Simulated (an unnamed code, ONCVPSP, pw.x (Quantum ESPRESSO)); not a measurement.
## From atom to crystal: ONCV potential for B (Z = 5)

ONCVPSP 4.0.1.1 (patched build) input, shortened (lines: element, Z, core and valence counts, functional; n l f; lmax; l rc ep ncon nbas qcut; lloc lpopt rc5 dvloc0; l nproj debl; icmod fcfact rcfact), PBE, scalar-relativistic:

```
  B 5.00    1    2        4      upf
    1    0    2.00
    2    0    2.00
    2    1    1.00
    2
    0    1.70    0.00    4    9    3.50
    1    3.35    0.00    3    6    5.10
    2    3.25    0.07    5    8    2.60
    4    5    1.65    0.00
    0    2    2.20
    1    2    0.40
    2    2    0.50
    3    5.25    1.20
```

Atomic tests: cutoffs needed: 11 Ha and 72 Ha (the cutoffs (Ha) at which the residual kinetic energy of the hardest occupied pseudo-wave falls to 1 and 0.1 mHa per electron); ghost test: no bound ghost flagged; no localised positive-energy state flagged; largest excitation error: +351 meV (all-electron minus pseudo) for 2s1 2p0, out of 4 test configurations.

Crystal test: fcc B in pw.x 7.5, no spin, 18³ k-points, Fermi–Dirac smearing 0.01 Ry, cutoffs 170/680 Ry. The reference is all-electron LAPW (unnamed code) with the same functional, mesh and smearing; V0 and B0 come from Birch–Murnaghan fits to the pressures at five volumes. Errors are pseudo minus all-electron; Δ is the rms difference of the E(V) curves that follow from these fits, minima aligned, over ±6 % about the mean V0. Mesh and smearing are coarse, so the numbers serve the comparison and aren't converged zero-temperature values; the lattice is a test structure that the element need not adopt.

```json
{"V (Å³/atom)": "5.603", "P all-electron (GPa)": "14.83", "P pseudo (GPa)": "-93.92"}
{"V (Å³/atom)": "5.751", "P all-electron (GPa)": "6.76", "P pseudo (GPa)": "-91.22"}
{"V (Å³/atom)": "5.898", "P all-electron (GPa)": "-0.40", "P pseudo (GPa)": "-88.72"}
{"V (Å³/atom)": "6.045", "P all-electron (GPa)": "-6.74", "P pseudo (GPa)": "-86.40"}
{"V (Å³/atom)": "6.193", "P all-electron (GPa)": "-12.37", "P pseudo (GPa)": "-84.27"}
```

All-electron: a0 = 2.867 Å (V0 = 5.89 Å³/atom), B0 = 270.8 GPa.

Pseudopotential: mean pressure error (GPa): -89.32. The pressure does not cross zero within the volumes sampled, so no fit is given. The largest radius (3.35 bohr) exceeds half the bond length (1.92 bohr), so the spheres overlap, which is one possible source of error among others. This is a poor potential for the solid. The pseudo pressure rises with volume over the whole range, a mechanical instability.

Problem. At the middle volume, how do free energy and pressure move when the wave cutoff is lowered (ecutrho kept at four times it)?

Solution.

```tsv
cutoff (Ry)	shift of F (meV/atom)	shift of P (GPa)
76	+12.0	+0.11
102	+7.3	-0.00
136	+4.9	-0.33
```

Input at the middle volume:

```
&control
  calculation='scf', prefix='x', pseudo_dir='./', outdir='./tmp', tstress=.true., disk_io='none'
/
&system
  ibrav=0, nat=1, ntyp=1, ecutwfc=170, ecutrho=680, nbnd=8,
  occupations='smearing', smearing='fd', degauss=0.01
/
&electrons
  conv_thr=1e-09, mixing_beta=0.4, electron_maxstep=70
/
ATOMIC_SPECIES
B 1.0 B.UPF
CELL_PARAMETERS angstrom
  0.00000000 1.43403007 1.43403007
  1.43403007 0.00000000 1.43403007
  1.43403007 1.43403007 0.00000000
ATOMIC_POSITIONS crystal
B 0.0000 0.0000 0.0000
K_POINTS automatic
18 18 18 0 0 0
```

```bash
pw.x < B.scf.in > B.scf.out
```

Lines of the output:

```
Message from routine setup:
     using ibrav=0 with symmetry is DISCOURAGED, use correct ibrav instead
     lattice parameter (alat)  =       3.8324  a.u.
     unit-cell volume          =      39.8017 (a.u.)^3
     number of electrons       =         3.00
     number of Kohn-Sham states=            8
     kinetic-energy cutoff     =     170.0000  Ry
     charge density cutoff     =     680.0000  Ry
     scf convergence threshold =      1.0E-09
     Exchange-correlation= PBE
     number of k points=   195  Fermi-Dirac smearing, width (Ry)=  0.0100
     iteration #  1     ecut=   170.00 Ry     beta= 0.40
     total energy              =      -5.84821989 Ry
     estimated scf accuracy    <       0.00871891 Ry
     iteration #  2     ecut=   170.00 Ry     beta= 0.40
     total energy              =      -5.84730083 Ry
     estimated scf accuracy    <       0.00295004 Ry
     iteration #  3     ecut=   170.00 Ry     beta= 0.40
     total energy              =      -5.84736335 Ry
     estimated scf accuracy    <       0.00000430 Ry
     iteration #  4     ecut=   170.00 Ry     beta= 0.40
     total energy              =      -5.84736395 Ry
     estimated scf accuracy    <       0.00000022 Ry
     iteration #  5     ecut=   170.00 Ry     beta= 0.40
     total energy              =      -5.84736396 Ry
     estimated scf accuracy    <          2.0E-09 Ry
     iteration #  6     ecut=   170.00 Ry     beta= 0.40
     the Fermi energy is    14.1514 ev
!    total energy              =      -5.84736396 Ry
     estimated scf accuracy    <          4.6E-10 Ry
     smearing contrib. (-TS)   =      -0.00092242 Ry
     The total energy is F=E-TS. E is the sum of the following terms:
     one-electron contribution =       4.20688453 Ry
     hartree contribution      =       0.00972414 Ry
     xc contribution           =      -2.44959734 Ry
     ewald contribution        =      -7.61345288 Ry
     convergence has been achieved in   6 iterations
          total   stress  (Ry/bohr**3)                   (kbar)     P=     -887.20
     Message from routine punch:
     Nothing written, as per user request (disk_io='none')
```

The run at the middle volume (195 k-points, 6 iterations) took about 28 s on one core of a shared host (Neoverse-N1, 64 threads, 124 GiB, load 60).
